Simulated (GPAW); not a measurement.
Crystal: GaF.

```
Ga F
1.0
     0.00000    2.57696    2.57696
     2.57696    0.00000    2.57696
     2.57696    2.57696    0.00000
Ga F
1 1
Direct
  0.25000 0.25000 0.25000
  0.00000 0.00000 0.00000
```

The cell was built by a generator and needn't be a form met in nature.

Base run:

| Property | Result |
| --- | --- |
| Program | GPAW 26.7.0 |
| Functional | RPBE |
| Potentials or basis | the program's PAW data sets (release 1.2.1) made for this functional |
| Cutoff | 800 eV |
| Basis | pw |
| k mesh | 9 × 9 × 9 |
| Occupations | fermi-dirac, width 0.05 eV |
| Spin | no spin polarisation |

Its results: band gap on the k mesh 1.00 eV, direct; pressure 15.6 GPa.

Question: After a change of settings the same cell gave: band gap on the k mesh 0.98 eV, direct; pressure 6.7 GPa. Which change was it?
A. functional from RPBE to revPBE
B. functional from RPBE to LDA; band points from 100 to 60
C. functional from RPBE to PBEsol; potentials or basis from the program's PAW data sets (release 1.2.1) made for this functional to PAW data sets generated in the run's folder for this functional

Answer: B.

Caveats: the mesh misses the band edges, which the band path finds closer together; so large a pressure means that the cell lies far from this level's equilibrium, or that cutoff or potentials fall short (some runs).

Runs at the PBE level aren't shown here.

Wall times with 2 atoms in the input: LDA band structure, 26 s; RPBE band structure, 32 s; revPBE band structure, 33 s; PBEsol band structure, 36 s. They ran on one thread of Arm Neoverse V2. The times give a sense of scale, and aren't a controlled comparison. The hosts were shared with other jobs, which can slow a run.
